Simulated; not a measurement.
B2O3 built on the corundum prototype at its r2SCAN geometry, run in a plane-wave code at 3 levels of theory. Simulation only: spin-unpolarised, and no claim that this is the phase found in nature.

The r2SCAN input:
```yaml
crystal:
  lattice:
    - [2.1817346858, 1.2596251082, 6.1822471885]
    - [-2.1817346858, 1.2596251082, 6.1822471885]
    - [0.0, -2.5192502163, 6.1822471885]
  atoms:
    - { symbol: B, position: [0.9156419683, 0.9156419683, 0.9156419683] }
    - { symbol: B, position: [0.4156419683, 0.4156419683, 0.4156419683] }
    - { symbol: B, position: [0.0843580317, 0.0843580317, 0.0843580317] }
    - { symbol: B, position: [0.5843580317, 0.5843580317, 0.5843580317] }
    - { symbol: O, position: [0.3712854611, 0.1287145389, 0.75] }
    - { symbol: O, position: [0.1287145389, 0.75, 0.3712854611] }
    - { symbol: O, position: [0.6287145389, 0.8712854611, 0.25] }
    - { symbol: O, position: [0.25, 0.6287145389, 0.8712854611] }
    - { symbol: O, position: [0.8712854611, 0.25, 0.6287145389] }
    - { symbol: O, position: [0.75, 0.3712854611, 0.1287145389] }
kpoints:
  mp_grid: { grid: [8, 8, 8] }
  band_path:
    path:
      - [0.0, 0.0, 0.0]
      - [0.5, 0.5, 0.5]
      - [0.8056576325, 0.1943423675, 0.5]
      - [0.5, -0.1943423675, 0.1943423675]
      - [0.5, 0.0, 0.0]
      - [0.3471711837, -0.3471711837, 0.0]
      - [0.6528288163, 0.0, 0.3471711837]
      - [0.5, 0.0, 0.5]
      - [-0.041667, 0.458333, 0.458333]
    npoints: 1
hamiltonian:
  xc: r2scan
scf:
  occupations: { method: fixed }
  n_extra_bands: 6
output:
  forces: true
  stress: true
  eigenvalues: true
  write_density: true
  write_potential: true
  elf: true
  volumetric_format: npy
```

Main results, then, where recorded, the levels near the gap in eV from the Fermi energy (columns number the bands from 0), one row a point of the path (Γ, T, H₂, H₀, L, S₀, S₂, F, (-0.042, 0.458, 0.458)):
```
Crystal: 10 atoms, lattice volume = 101.939 Å³
Symmetry: 12 space group operations
Space group: R-3c (ITA 167)
```
```
Basis set: ecut = 500 eV, 2549 PW (Γ), FFT grids on a1−a2, a2, −a2+a3
Bands: 30, of which v1, the nominal top of the filled ones, is band 24 counted from 1 (23 counted from 0)
k-points: 65 of 512
Free energy (F): -4047.172637 eV
Fermi energy:    1.207807 eV
--- Forces (eV/Å), atoms counted from 1 ---
  atom   1  B       0.00000      0.00000    -0.00004
  atom   2  B       0.00000      0.00000    -0.00004
  atom   3  B       0.00000      0.00000      0.00004
  atom   4  B       0.00000      0.00000      0.00004
  atom   5  O       0.00010      0.00000      0.00000
  atom   6  O     -0.00005    -0.00009      0.00000
  atom   7  O     -0.00010      0.00000      0.00000
  atom   8  O       0.00005    -0.00009      0.00000
  atom   9  O       0.00005      0.00009      0.00000
  atom  10  O     -0.00005      0.00009      0.00000
--- Stress (GPa, compression-positive) ---
       -0.000001       0.000000       0.000000
        0.000000      -0.000001       0.000000
        0.000000       0.000000      -0.003362
  P = ⅓ Tr σ = -0.0011 GPa (-0.011 kbar)
```
```tsv
band_21	band_22	band_23	band_24	band_25	band_26
-0.451	-0.436	-0.436	5.545	6.952	7.040
-0.529	-0.529	-0.529	6.183	6.183	8.959
-0.697	-0.452	-0.452	8.645	8.645	9.580
-0.697	-0.452	-0.452	8.645	8.645	9.580
-0.722	-0.009	-0.009	8.076	8.076	9.635
-0.623	-0.512	-0.471	8.591	8.851	9.453
-0.623	-0.512	-0.471	8.591	8.851	9.453
-0.468	-0.020	0.000	7.595	8.885	9.670
-0.470	-0.020	0.000	7.598	8.876	9.670
```

With r2SCAN the valence top lies at F and the conduction bottom at Γ, 5.55 eV higher; the smallest vertical gap, at Γ, is 5.98 eV.

Q: In the first input these blocks are replaced (the band path and keys that only write files left aside):
```yaml
kpoints:
  mp_grid: { grid: [4, 4, 4] }
hamiltonian:
  xc: hse06
```
What comes out?

A:
```
Basis set: ecut = 420 eV, 2019 PW (Γ), FFT grids on a1−a2, a2, −a2+a3
Bands: 30, of which v1, the nominal top of the filled ones, is band 24 counted from 1 (23 counted from 0)
k-points: 13 of 64
Exchange kernel: α = 0.2500, screened, ω = 0.2079 Å⁻¹, Wigner–Seitz truncation, v(0) = 1041.3481 eV·Å³, q-mesh 4×4×4
hybrid outer 1: dexx = +2.048e-2 eV, tail = 3.54e-5 eV
hybrid outer 2: dexx = +4.930e-7 eV, tail = 1.17e-8 eV, Δε = 9.43e-4 eV, ΔF = 2.76e-3 eV/Å
Free energy (F): -4036.603633 eV
Fermi energy:    0.233258 eV
--- Forces (eV/Å), atoms counted from 1 ---
  atom   1  B       0.00000      0.00000    -0.00278
  atom   2  B       0.00000      0.00000    -0.00278
  atom   3  B       0.00000      0.00000      0.00278
  atom   4  B       0.00000      0.00000      0.00278
  atom   5  O     -0.15149      0.00000      0.00000
  atom   6  O       0.07575      0.13119      0.00000
  atom   7  O       0.15149      0.00000      0.00000
  atom   8  O     -0.07575      0.13119      0.00000
  atom   9  O     -0.07575    -0.13119      0.00000
  atom  10  O       0.07575    -0.13119      0.00000
--- Stress (GPa, compression-positive) ---
       -1.569714       0.000000       0.000000
        0.000000      -1.569714       0.000000
        0.000000       0.000000       1.803982
  P = ⅓ Tr σ = -0.4451 GPa (-4.451 kbar)
```
```tsv
band_21	band_22	band_23	band_24	band_25	band_26
-0.368	-0.275	-0.275	6.727	8.250	8.259
-0.405	-0.405	-0.405	7.381	7.381	10.313
-0.666	-0.459	-0.459	9.961	9.961	10.917
-0.666	-0.459	-0.459	9.961	9.961	10.917
-0.565	-0.009	-0.009	9.352	9.352	10.971
-0.645	-0.511	-0.473	9.908	10.179	10.779
-0.645	-0.511	-0.473	9.908	10.179	10.779
-0.292	-0.020	0.000	8.865	10.185	11.040
-0.294	-0.020	0.000	8.868	10.177	11.040
```
The HSE06 gap is indirect, 6.73 eV (F to Γ), below the direct gap of 7.00 eV at Γ. The mean pressure at these positions is -0.4 GPa, compression counted positive. The stress of a hybrid is loosely converged here.

PBE0. Against the first input these blocks differ (the band path and keys that only write files left aside):
```yaml
kpoints:
  mp_grid: { grid: [4, 4, 4] }
hamiltonian:
  xc: pbe0
```

```
Basis set: ecut = 420 eV, 2019 PW (Γ), FFT grids on a1−a2, a2, −a2+a3
Bands: 30, of which v1, the nominal top of the filled ones, is band 24 counted from 1 (23 counted from 0)
k-points: 13 of 64
Exchange kernel: α = 0.2500, full range, Wigner–Seitz truncation, v(0) = 11805.2651 eV·Å³, q-mesh 4×4×4
hybrid outer 1: dexx = +2.673e-2 eV, tail = 4.99e-5 eV
hybrid outer 2: dexx = +1.210e-6 eV, tail = 1.18e-8 eV, Δε = 1.26e-3 eV, ΔF = 2.82e-3 eV/Å
Free energy (F): -4037.291254 eV
Fermi energy:    -0.173469 eV
--- Forces (eV/Å), atoms counted from 1 ---
  atom   1  B       0.00000      0.00000    -0.00334
  atom   2  B       0.00000      0.00000    -0.00334
  atom   3  B       0.00000      0.00000      0.00334
  atom   4  B       0.00000      0.00000      0.00334
  atom   5  O     -0.14997      0.00000      0.00000
  atom   6  O       0.07498      0.12987      0.00000
  atom   7  O       0.14997      0.00000      0.00000
  atom   8  O     -0.07498      0.12987      0.00000
  atom   9  O     -0.07498    -0.12987      0.00000
  atom  10  O       0.07498    -0.12987      0.00000
--- Stress (GPa, compression-positive) ---
       -1.599984       0.000000       0.000000
        0.000000      -1.599984       0.000000
        0.000000       0.000000       1.738581
  P = ⅓ Tr σ = -0.4871 GPa (-4.871 kbar)
```
```tsv
band_21	band_22	band_23	band_24	band_25	band_26
-0.365	-0.272	-0.272	7.505	9.026	9.044
-0.402	-0.402	-0.402	8.166	8.166	11.093
-0.668	-0.461	-0.461	10.757	10.757	11.714
-0.668	-0.461	-0.461	10.757	10.757	11.714
-0.565	-0.009	-0.009	10.145	10.145	11.753
-0.647	-0.513	-0.475	10.703	10.974	11.578
-0.647	-0.513	-0.475	10.703	10.974	11.578
-0.290	-0.020	0.000	9.655	10.986	11.838
-0.292	-0.020	0.000	9.658	10.978	11.837
```

The PBE0 gap is indirect, 7.50 eV (F to Γ), below the direct gap of 7.78 eV at Γ. The mean pressure at these positions is -0.5 GPa, compression counted positive. (The program warns that its thresholds are loose for a hybrid's stress.)

Small level splittings and stresses of the hybrids carry the error of their coarser meshes.

Totals of different functionals can't be compared.

The meshes of the hybrids are coarse, so their gaps aren't converged to the digits shown.

Wall time of the runs with 10 atoms in the input: PBE band structure, 6 s on 2 threads; r2SCAN single point, 12 s on 2 threads; HSE06 single point, 28 s on one NVIDIA H100 GPU, with 2 threads; PBE0 single point, 31 s on one NVIDIA H100 GPU, with 2 threads; r2SCAN relaxation, 45 s on 2 threads; PBE relaxation, 3.3 min on 2 threads. They ran on 2 threads of AMD EPYC 7R13 (Zen 3), plus one NVIDIA H100 GPU for 2 of the runs. Launch command of the longest: `dft run input.yaml --threads 2 --pin off --max-ram 20275MiB --backend cpu --events-out ev --progress --plain --runs-dir out`. Each time covers all that its run computed. The hosts were shared, so the times are rough. The program was a development build.
